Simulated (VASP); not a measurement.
# SnTe (Fm-3m) in VASP: settings compared, part 2 of 2

VASP 6.6.1. The steps go on from the part before.

**3. Electric field gradients, PBEsol**

INCAR

```
ALGO = Normal
EDIFF = 1E-8
ENCUT = 400
GGA = PS
GGA_COMPAT = F
ISIF = 2
ISMEAR = -1
LASPH = T
LCHARG = F
LEFG = T
LREAL = F
LWAVE = F
NBANDS = 17
NELM = 120
PREC = Accurate
SIGMA = 0.02
```

KPOINTS

```
k-points
0
Gamma
  8 8 8
```

POSCAR

```
SnTe
1.0
    0.0000000000      3.1508500000      3.1508500000
    3.1508500000      0.0000000000      3.1508500000
    3.1508500000      3.1508500000      0.0000000000
Sn Te
1 1
Direct
    0.0000000000      0.0000000000      0.0000000000
    0.5000000000      0.5000000000      0.5000000000
```

Potentials or basis: VASP PAW PBE potentials, release 64 (Sn_d, Te).

The run is started by

```console
cat potpaw_PBE.64/Sn_d/POTCAR potpaw_PBE.64/Te/POTCAR > POTCAR
mpirun -np 1 vasp_std > vasp.out
```

OUTCAR:

```text
EDIFF = 1E-8
   ENCUT = 400
   GGA = PS
   ISIF = 2
   ISMEAR = -1
   LASPH = T
   LREAL = F
   NELM = 120
   PREC = Accurate

 ion  position               nearest neighbor table
   1  0.000  0.000  0.000-   2 3.15   2 3.15   2 3.15   2 3.15   2 3.15   2 3.15
   2  0.500  0.500  0.500-   1 3.15   1 3.15   1 3.15   1 3.15   1 3.15   1 3.15

  LATTYP: Found a face centered cubic cell.
 ALAT       =     6.3017000000

  Lattice vectors:

 A1 = (   0.0000000000,   3.1508500000,   3.1508500000)
 A2 = (   3.1508500000,   0.0000000000,   3.1508500000)
[... 692 lines left out ...]
  ---------------------------------------------------
  free  energy   TOTEN  =        -8.3373730965 eV

  energy  without entropy=       -8.3372940001  energy(sigma->0) =       -8.33733355

 Electric field gradients (V/A^2)
---------------------------------------------------------------------
 ion       V_xx      V_yy      V_zz      V_xy      V_xz      V_yz
---------------------------------------------------------------------
   1      -0.000    -0.000    -0.000     0.003     0.003     0.003
   2      -0.000     0.000     0.000     0.000     0.000     0.000
---------------------------------------------------------------------

 Electric field gradients after diagonalization (V/A^2)
 (convention: |V_zz| > |V_xx| > |V_yy|)
----------------------------------------------------------------------
 ion       V_xx      V_yy      V_zz     asymmetry (V_yy - V_xx)/ V_zz
----------------------------------------------------------------------
   1      -0.003    -0.003     0.006       0.000
   2      -0.000    -0.000     0.000       0.000
----------------------------------------------------------------------

           NMR quadrupolar parameters

 Cq : quadrupolar parameter    Cq=e*Q*V_zz/h
 eta: asymmetry parameters     (V_yy - V_xx)/ V_zz
 Q  : nuclear electric quadrupole moment in mb (millibarn)
----------------------------------------------------------------------
 ion       Cq(MHz)       eta       Q (mb)
----------------------------------------------------------------------
   1       0.000       0.000       1.000
   2       0.000       0.000       1.000
----------------------------------------------------------------------
```

OSZICAR:

```text
N       E                     dE             d eps       ncg     rms          rms(c)
DAV:   1     0.115398282810E+03    0.11540E+03   -0.83324E+03  1012   0.114E+03
DAV:   2     0.206989159327E+01   -0.11333E+03   -0.10998E+03  1093   0.300E+02
DAV:   3    -0.809585166555E+01   -0.10166E+02   -0.10080E+02  1202   0.838E+01
DAV:   4    -0.838363249652E+01   -0.28778E+00   -0.28764E+00  1187   0.148E+01
DAV:   5    -0.839446897040E+01   -0.10836E-01   -0.10836E-01  1404   0.272E+00    0.485E+00
DAV:   6    -0.834007852360E+01    0.54390E-01   -0.11598E-01  1311   0.266E+00    0.305E+00
DAV:   7    -0.833799181507E+01    0.20867E-02   -0.46770E-02  1236   0.127E+00    0.703E-01
DAV:   8    -0.833732563525E+01    0.66618E-03   -0.71394E-03  1262   0.711E-01    0.164E-01
DAV:   9    -0.833739601076E+01   -0.70376E-04   -0.59233E-04  1314   0.214E-01    0.406E-02
DAV:  10    -0.833737433625E+01    0.21675E-04   -0.72601E-05  1317   0.762E-02    0.225E-02
DAV:  11    -0.833737350550E+01    0.83075E-06   -0.32994E-05  1329   0.483E-02    0.273E-02
DAV:  12    -0.833737331723E+01    0.18827E-06   -0.29349E-06  1275   0.144E-02    0.141E-02
DAV:  13    -0.833737316009E+01    0.15713E-06   -0.18815E-07  1202   0.277E-03    0.778E-03
DAV:  14    -0.833737314834E+01    0.11752E-07   -0.11392E-07  1313   0.421E-03    0.363E-03
DAV:  15    -0.833737309182E+01    0.56522E-07   -0.36579E-08  1122   0.125E-03    0.897E-04
DAV:  16    -0.833737309645E+01   -0.46321E-08   -0.16551E-09   562   0.224E-04
   1 F= -.83373731E+01 E0= -.83373335E+01  d E =-.790964E-04
```

stdout:

```text
POSCAR found type information on POSCAR SnTe
 POSCAR found :  2 types and       2 ions
 scaLAPACK will be used
 -----------------------------------------------------------------------------
|                                                                             |
|                                                                             |
|     You enforced a specific xc type in the INCAR file but a different       |
|     I HOPE YOU KNOW WHAT YOU ARE DOING!                                     |
|                                                                             |
 -----------------------------------------------------------------------------

 LDA part: xc-table for (Slater+PW92), standard interpolation
 POSCAR, INCAR and KPOINTS ok, starting setup
 FFT: planning ... GRIDC
 FFT: planning ... GRID_SOFT
 FFT: planning ... GRID
 WAVECAR not read
 entering main loop
ion   1

ion   2
```

Run time: 27 s. Hardware: 1 thread of Intel Xeon (Emerald Rapids), shared host; peak memory 0.18 GiB.

What came out:

```yaml
Free_energy: -8.3374 eV
Pressure: -0.3 GPa
Band_gap_on_the_k_mesh: 0.14 eV
Largest_electric_field_gradient_by_atom: under 0.05 V/Å² on every atom
```

Caveat: semilocal functionals underestimate gaps, and a narrow one can read as zero; the PAW data sets were made with another functional, which shifts forces and pressure a little; spin-orbit coupling is left out, which moves the levels of the heavy elements.

**4. Electric field gradients, PBEsol**

INCAR

```
SYSTEM = SnTe
PREC = Accurate
ENCUT = 400
EDIFF = 1E-8
ISMEAR = -1
SIGMA = 0.02
LREAL = .False.
LASPH = .True.
NELM = 120
ALGO = Normal
ISIF = 2
LWAVE = .False.
LCHARG = .False.
GGA = PS
LEFG = .True.
NBANDS = 17
GGA_COMPAT = .False.
```

KPOINTS

```
regular mesh
0
Gamma
  3 3 3
  0 0 0
```

POSCAR is that of step 3.

Potentials or basis: VASP PAW PBE potentials, release 64 (Sn_d, Te).

The run is started by

```console
cat potpaw_PBE.64/Sn_d/POTCAR potpaw_PBE.64/Te/POTCAR > POTCAR
mpirun -np 1 vasp_std > vasp.out
```

OUTCAR:

```text
SYSTEM = SnTe
   PREC = Accurate
   ENCUT = 400
   EDIFF = 1E-8
   ISMEAR = -1
   LREAL = .False.
   LASPH = .True.
   NELM = 120
   ISIF = 2
   GGA = PS

 ion  position               nearest neighbor table
   1  0.000  0.000  0.000-   2 3.15   2 3.15   2 3.15   2 3.15   2 3.15   2 3.15
   2  0.500  0.500  0.500-   1 3.15   1 3.15   1 3.15   1 3.15   1 3.15   1 3.15

  LATTYP: Found a face centered cubic cell.
 ALAT       =     6.3017000000

  Lattice vectors:

 A1 = (   0.0000000000,   3.1508500000,   3.1508500000)
 A2 = (   3.1508500000,   0.0000000000,   3.1508500000)
 A3 = (   3.1508500000,   3.1508500000,   0.0000000000)

Analysis of symmetry for initial positions (statically):
=====================================================================
 Subroutine PRICEL returns:
 Original cell was already a primitive cell.

 Routine SETGRP: Setting up the symmetry group for a
 face centered cubic supercell.

[... 246 lines left out ...]
      direct lattice vectors                 reciprocal lattice vectors
     0.000000000  3.150850000  3.150850000    -0.158687338  0.158687338  0.158687338
     3.150850000  0.000000000  3.150850000     0.158687338 -0.158687338  0.158687338
     3.150850000  3.150850000  0.000000000     0.158687338  0.158687338 -0.158687338

 POSITION                                       TOTAL-FORCE (eV/Angst)
 -----------------------------------------------------------------------------------
      0.00000      0.00000      0.00000         0.000000     -0.000000     -0.000000
      3.15085      3.15085      3.15085        -0.000000      0.000000      0.000000
 -----------------------------------------------------------------------------------
    total drift:                               -0.000000      0.000000      0.000000

  FREE ENERGIE OF THE ION-ELECTRON SYSTEM (eV)
  ---------------------------------------------------
  free  energy   TOTEN  =        -8.4352524572 eV

  energy  without entropy=       -8.4352524572  energy(sigma->0) =       -8.43525246

 Electric field gradients (V/A^2)
---------------------------------------------------------------------
 ion       V_xx      V_yy      V_zz      V_xy      V_xz      V_yz
---------------------------------------------------------------------
   1       0.000    -0.000    -0.000     0.003     0.003     0.003
   2      -0.000     0.000     0.000     0.000     0.000     0.000
---------------------------------------------------------------------

 Electric field gradients after diagonalization (V/A^2)
 (convention: |V_zz| > |V_xx| > |V_yy|)
----------------------------------------------------------------------
 ion       V_xx      V_yy      V_zz     asymmetry (V_yy - V_xx)/ V_zz
----------------------------------------------------------------------
   1      -0.003    -0.003     0.006       0.000
   2      -0.000    -0.000     0.000       0.000
----------------------------------------------------------------------

           NMR quadrupolar parameters

 Cq : quadrupolar parameter    Cq=e*Q*V_zz/h
 eta: asymmetry parameters     (V_yy - V_xx)/ V_zz
 Q  : nuclear electric quadrupole moment in mb (millibarn)
----------------------------------------------------------------------
 ion       Cq(MHz)       eta       Q (mb)
----------------------------------------------------------------------
   1       0.000       0.000       1.000
   2       0.000       0.000       1.000
----------------------------------------------------------------------
```

stdout:

```text
POSCAR found type information on POSCAR SnTe
 POSCAR found :  2 types and       2 ions
 scaLAPACK will be used
 -----------------------------------------------------------------------------
|                                                                             |
|                                                                             |
|     You enforced a specific xc type in the INCAR file but a different       |
|     I HOPE YOU KNOW WHAT YOU ARE DOING!                                     |
|                                                                             |
 -----------------------------------------------------------------------------

 LDA part: xc-table for (Slater+PW92), standard interpolation
 POSCAR, INCAR and KPOINTS ok, starting setup
 FFT: planning ... GRIDC
 FFT: planning ... GRID_SOFT
 FFT: planning ... GRID
 WAVECAR not read
 entering main loop
ion   1

ion   2
```

Wall time 8.4 s (1 thread of Intel Xeon 8481C, shared host); peak memory 0.16 GiB.

Results:

```
Free energy                             : -8.4353 eV
Pressure                                : -0.4 GPa
Largest electric field gradient by atom : under 0.05 V/Å² on every atom
```

Caveat: the k points lie up to 0.58 Å⁻¹ apart; this odd mesh misses L, so gap, dielectric constants and Born charges aren't listed; the PAW data sets were made with another functional, which shifts forces and pressure a little; spin-orbit coupling is left out, which moves the levels of the heavy elements.

**5. Overview**

| level | k mesh | cutoff (eV) | gap on the mesh (eV) | pressure (GPa) |
| --- | --- | --- | --- | --- |
| r2SCAN | 8 × 8 × 8 | 440 | 0.03 | 1.6 |
| PBEsol | 8 × 8 × 8 | 400 | 0.14 | -0.3 |
| PBEsol | 3 × 3 × 3 | 400 | - | -0.4 |

Alike in all rows: task electric field gradients; potentials or basis VASP PAW PBE potentials, release 64 (Sn_d, Te); no spin polarisation; cell as given; smearing fermi-dirac 0.02 eV.

Caveats: some runs use coarse meshes; the PAW data sets were made with another functional, which shifts forces and pressure a little; spin-orbit coupling is left out, which moves the levels of the heavy elements; semilocal functionals underestimate gaps, and a narrow one can read as zero (at least some runs).

Absolute energies hang on the potentials; compare differences alone.

**6. How close it comes**

Step 3. Against the measured gap of SnTe, 0.18 eV (direct; 300 K; a printed reference work, textbook), the calculated 0.14 eV is off by -0.04 eV. Spin-orbit coupling on Sn, Te is left out. The value is that of PBEsol on a finite k mesh, which can miss the band edges, without temperature or zero-point motion. Semilocal functionals fall short of measured gaps as a rule.
